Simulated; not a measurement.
## Phonons of YB2 (AlB2-type structure)

The computed numbers are results of PBEsol, scalar-relativistic (no spin polarisation) in a plane-wave PAW code at 420 eV, Gaussian smearing of 0.15 eV. The datasets are the program's generated set soft_2.

```xyz
3
Lattice="3.2742 0.0000 0.0000 -1.6371 2.8356 0.0000 0.0000 0.0000 3.8222" Properties=species:S:1:pos:R:3 pbc="T T T"
Y     0.0000    0.0000    0.0000
B     0.0000    1.8904    1.9111
B     1.6371    0.9452    1.9111
```

The start was a prototype's sites filled with these elements; the Crystallography Open Database holds the compound in this structure.

Force constants come from finite displacements in a 3×3×2 supercell (the unit cell's 12×12×10 k-mesh, folded to it); the long-range dipole term is not included. Points in reciprocal vectors of this cell: Γ = (0.000, 0.000, 0.000), M = (0.500, 0.000, 0.000), K = (0.333, 0.333, 0.000), A = (0.000, 0.000, 0.500), L = (0.500, 0.000, 0.500), H = (0.333, 0.333, 0.500).

Frequencies at the named points (cm⁻¹, imaginary ones negative):
```tsv
point	ω (cm⁻¹)
Γ	0 0 0 355 355 369 608 644 644
M	176 179 229 468 472 508 534 554 677
K	184 188 188 504 504 542 543 543 620
A	177 177 228 315 315 431 568 658 658
L	164 186 218 443 469 521 537 541 661
H	165 217 217 484 484 534 558 558 613
```

(1) Is the structure dynamically stable along this path, and where does the spectrum end?

(2) What does the harmonic approximation give for the vibrational free energy, entropy and heat capacity?

Answers:

(1) Yes: no branch is imaginary beyond numerical noise. The highest frequency is 677 cm⁻¹, at M. Points that don't fit the supercell are interpolated.

(2) Zero-point energy 76.1 meV/atom.
```csv
T (K),F_vib (meV/atom),S (J/K per mole of atoms),C_V (J/K per mole of atoms)
100,75.3,2.7,5.6
200,69.3,9.0,13.1
300,56.6,15.3,17.9
400,37.8,20.9,20.5
500,13.7,25.6,21.9
600,-15.0,29.7,22.8
700,-47.6,33.2,23.3
800,-83.7,36.4,23.7
900,-122.9,39.2,23.9
1000,-164.8,41.7,24.1
```

The highest mode, 677 cm⁻¹, is worth 970 K. At 300 K the heat capacity has reached 72 % of the classical limit 3R = 24.9 J/K per mole of atoms, since the stiffer modes are still partly frozen out.

The crystal is a metal or nearly so; low and unstable modes depend on mesh and smearing.

Cost: 4.3 min on 4 threads of Arm Neoverse V1 (shared host), peak memory 4.9 GiB.
